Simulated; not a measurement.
Method: DFT PBE, scalar-relativistic, plane waves, PAW. All cells share a 420 eV cutoff and Γ-centred k meshes spaced at most about 0.3 Å⁻¹ (about 0.25 or finer for metals, 2π included). No spin polarisation.

Each guess is relaxed in cell and atoms at zero pressure, on a coarse mesh first where it starts far from rest and then on a converged one. The steps can't lower the symmetry of the start, but it can rise. Energies are static (0 K, no zero-point motion).

Two unrelaxed guesses for LaLu2N3:

A.

```
La Lu N
1.0
     4.24187    0.00000    0.00000
    -2.12094    3.67357    0.00000
     0.00000    0.00000    8.15006
La Lu N
1 2 3
Direct
  0.00000 0.00000 0.00000
  0.00000 0.00000 0.66733
  0.00000 0.00000 0.33267
  0.50000 0.00000 0.50000
  0.00000 0.50000 0.50000
  0.50000 0.50000 0.50000
```

B.

```
La Lu N
1.0
     5.49448    0.00000    0.00000
    -2.74724    4.75836    0.00000
     0.00000    0.00000    4.26285
La Lu N
1 2 3
Direct
  0.00000 0.00000 0.00000
  0.33333 0.66667 0.00000
  0.66667 0.33333 0.00000
  0.50000 0.00000 0.50000
  0.50000 0.50000 0.50000
  0.00000 0.50000 0.50000
```

Question: Which guess leads to the lower structure, and by how much?

Answer: B ends lower, by 1.43 eV/atom. A: P6/mmm at 21.2 Å³/atom → P6/mmm at 21.6 Å³/atom; B: P6/mmm at 18.6 Å³/atom → P6/mmm at 15.7 Å³/atom. Counting N atoms around La and Lu (those within 1.25 times the shortest such distance or 1.15 times the sum of covalent radii, 1.27 where that leaves under three; a plus sign parts nearer from farther groups; the shortest distance is added where it exceeds 1.18 times the sum of covalent radii), the end of A has La 12+12 from 5.4 Å, Lu 6 and the end of B has La 12 from 3.3 Å, Lu 6. End of A. Conventional cell: a = 3.861 Å, c = 10.027 Å. La has 2 Lu at 3.57 Å and 6 La at 3.86 Å; Lu has 6 N at 2.41 Å, 1 Lu at 2.89 Å and 1 La at 3.57 Å; N has 4 N at 1.93 Å and 4 Lu at 2.41 Å. End of B. Conventional cell: a = 5.934 Å, c = 3.092 Å. Around La lie 2 La at 3.09 Å, 12 N at 3.35 Å and 6 Lu at 3.43 Å; around Lu lie 6 N at 2.31 Å, 2 Lu at 3.09 Å, 3 La at 3.43 Å and 3 Lu at 3.43 Å; N has 4 Lu at 2.31 Å, 6 N at 2.97–3.09 Å and 4 La at 3.35 Å.

Ends held by symmetry can be saddle points. Neither end is the lowest form computed: that has La and Lu ordered on rock salt sites, space group P-3m1 (No. 164) and lies 0.76 eV/atom below the better end. Some candidate types were left out of the draw beforehand, so a known form may be missing.
